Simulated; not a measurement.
**Two states of KCuO3**

```
K Cu O
1.0
     3.97749    0.00000    3.95593
     0.00000    3.92782    0.00000
     3.99146    0.00000   -3.95593
K Cu O
2 2 6
Direct
  0.39915 0.00000 0.50085
  0.89915 0.00000 0.00085
  0.39815 0.50000 0.01785
  0.89815 0.50000 0.51785
  0.38315 0.00000 0.99015
  0.88315 0.00000 0.49015
  0.13905 0.50000 0.24305
  0.63905 0.50000 0.74305
  0.13695 0.50000 0.73995
  0.63695 0.50000 0.23995
```

Single point with r2SCAN, with U_eff = 4.29 eV on Cu d (all-electron-ortho-atomic projectors). Cutoff 500 eV, PAW datasets, 3×5×3 Γ-centred k mesh, tetrahedron filling.

State A: Cu3 up, Cu4 up, O5 up, O6 up, O7 up, O8 up, O9 up, O10 up (collinear spin). State B: Cu3 up, Cu4 down, O5 up, O6 up, O7 up, O8 up, O9 up, O10 up (collinear spin).

Which state is lower, and how do they differ?

State B is lower by 2.9 meV an atom at zero smearing. So small a gap isn't resolved on this mesh where a state is a metal.

| state | free energy (meV/atom) | largest moment in a small sphere (μB) | net moment (μB/cell) | gap on mesh (eV) | pressure (GPa) | largest force (eV/Å) |
| --- | --- | --- | --- | --- | --- | --- |
| A | 2.9 | 0.93 | 7.27 | metal | 2.6 | 0.83 |
| B | 0.0 | 0.83 | 4.84 | metal | 0.6 | 1.54 |

Origin: a known structure type with other elements, at an estimated volume, so it need not be a known compound. Caveats: empty levels are not fully converged; the k mesh is coarse if the cell is a metal; atoms or cell far from equilibrium; forces and stress under tetrahedra may miss the slope of the energy; the state breaks the symmetry of the cell.

Time and hardware: of two timed runs behind this (inputs of 10 atoms), the shorter took 1.7 min of wall time and the longer 2.4 min, on 2 threads (processor not recorded). The program was a development build.
